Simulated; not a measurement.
The calculation used DFT PBE, scalar-relativistic, plane waves, PAW, and for the lanthanide a 4f-in-core norm-conserving potential. Several structures of Ho₄S from a search were relaxed, and the powder pattern of one of them was computed from 10° to 70° in 2θ (λ = 1.5406 Å).

Cu Kα1 powder pattern (kinematic, no thermal factors).
2θ (°) (relative intensity): 28.14 (19), 29.13 (2), 29.82 (21), 31.93 (100), 36.16 (5), 37.52 (2), 41.46 (19), 47.55 (3), 49.80 (22), 54.28 (17), 58.18 (3), 59.14 (19), 60.39 (16), 61.56 (4), 61.95 (2), 63.99 (3), 66.75 (5), 69.38 (2)

Task: Which structure gives it?
A.

Space group I4/mmm (No. 139). a = 5.302 Å, b = 5.302 Å, c = 10.189 Å, α = 90.00°, β = 90.00°, γ = 90.00°
```json
{"atom": "Ho", "site": "4e", "symmetry": "4mm", "x": "0.0000", "y": "0.0000", "z": "0.2587"}
{"atom": "Ho", "site": "4c", "symmetry": "mmm.", "x": "0.0000", "y": "0.5000", "z": "0.0000"}
{"atom": "S", "site": "2a", "symmetry": "4/mmm", "x": "0.0000", "y": "0.0000", "z": "0.0000"}
```

B.

Space group Pm-3m (No. 221). a = 5.248 Å, b = 5.248 Å, c = 5.248 Å, α = 90.00°, β = 90.00°, γ = 90.00°
```csv
atom,site,symmetry,x,y,z
Ho,3c,4/mm.m,0.5000,0.0000,0.5000
Ho,1a,m-3m,0.0000,0.0000,0.0000
S,1b,m-3m,0.5000,0.5000,0.5000
```

C.

Space group P-3m1 (No. 164). a = 3.659 Å, b = 3.659 Å, c = 11.974 Å, α = 90.00°, β = 90.00°, γ = 120.00°
| atom | site | symmetry | x | y | z |
| --- | --- | --- | --- | --- | --- |
| Ho | 2d | 3m. | 0.3333 | 0.6667 | 0.8563 |
| Ho | 2d | 3m. | 0.3333 | 0.6667 | 0.3842 |
| S | 1a | -3m. | 0.0000 | 0.0000 | 0.0000 |

Result: C. Its strongest line, at 2θ = 31.93°, has d = λ/(2 sin θ) = 2.801 Å and is the (1 0 2) reflection of the conventional P-3m1 cell with a = 3.659 Å, c = 11.974 Å. The others have their strongest lines at 29.5° (Pm-3m); 29.6° (I4/mmm). In energy it is the lowest of those shown.

These are computed cells and needn't be stable.

The lanthanide is trivalent by construction, without f bands, f moments or other valences.

Run times: 3 of the runs behind this (PBE cell relaxation; inputs of 5 atoms) needed 20 to 82 s of wall time each, on one thread of Intel Xeon 6975P-C (Granite Rapids). Launch command: `dft run input.yaml --threads 1 --pin off --max-ram 2816MiB --backend cpu --events-out ev --progress --plain --runs-dir out`. The hosts were shared, so the times are rough. The program was a development build.
